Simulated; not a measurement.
**PrH3: stable or not**

The cell was found from a structure generator's guess, not taken from experiment.

Computed with DFT PBE, scalar-relativistic, plane waves, PAW, and for the lanthanide a 4f-in-core norm-conserving potential. Plane waves to 660 eV, an 8×8×8 mesh through Γ for the 8-atom cell and 0.01 eV Gaussian smearing; no spin polarisation.

```
Pr H
1.0
     4.37424    0.00000    0.00000
     0.00000    4.37424    0.00000
     0.00000    0.00000    4.37424
Pr H
2 6
Direct
  0.50000 0.50000 0.50000
  0.00000 0.00000 0.00000
  0.50000 0.25000 0.00000
  0.50000 0.75000 0.00000
  0.25000 0.00000 0.50000
  0.75000 0.00000 0.50000
  0.00000 0.50000 0.25000
  0.00000 0.50000 0.75000
```

Energies over the elements count from the elements' standard structures at the same level (H₂ as a molecule), with no fitted energy shifts.

Question: These tests were run: energy against the elements; random kick, then relaxation without symmetry; phonons on a 2×2×2 q mesh; elastic tensor. What do they show?

Answer:

```json
{"test": "energy against the elements", "result": "−0.499 eV/atom"}
{"test": "random kick, then relaxation without symmetry", "result": "returns"}
{"test": "phonons on a 2×2×2 q mesh", "result": "no imaginary mode on the mesh"}
{"test": "elastic tensor", "result": "least eigenvalue 66 GPa"}
```

It fails none of these tests. Other phases of the system weren't compared here, so this isn't yet thermodynamic stability.

With hydrogen, zero-point motion can shift formation energies by some tens of meV/atom. The kick test ran on a coarse mesh. The run for the phonons used an 8×8×8 k mesh. The run for the elastic tensor used an 8×8×8 k mesh.

The lanthanide is trivalent by construction, without f bands, f moments or other valences. The reference runs of the other elements, and any phases without the lanthanide, used 420 eV, which shifts energies against them by under 10 meV/atom. The lanthanide's reference is the lowest of its hcp, dhcp and fcc cells.

Wall time of the runs, where recorded: PBE single point (8 atoms), 3.1 s; PBE cell relaxation (2 runs, 8 atoms), 18 to 28 s each; PBE elastic-constant run (8 atoms), 3.2 min; PBE phonon run, 19 min. They ran on one thread of Intel Xeon at 2.7 GHz. Launch command: `dft run input.yaml --threads 1 --pin off --max-ram 2560MiB --backend cpu --events-out ev --progress --plain --runs-dir out`. Each time covers all that its run computed. The hosts were shared, so the times are rough. The program was a development build.
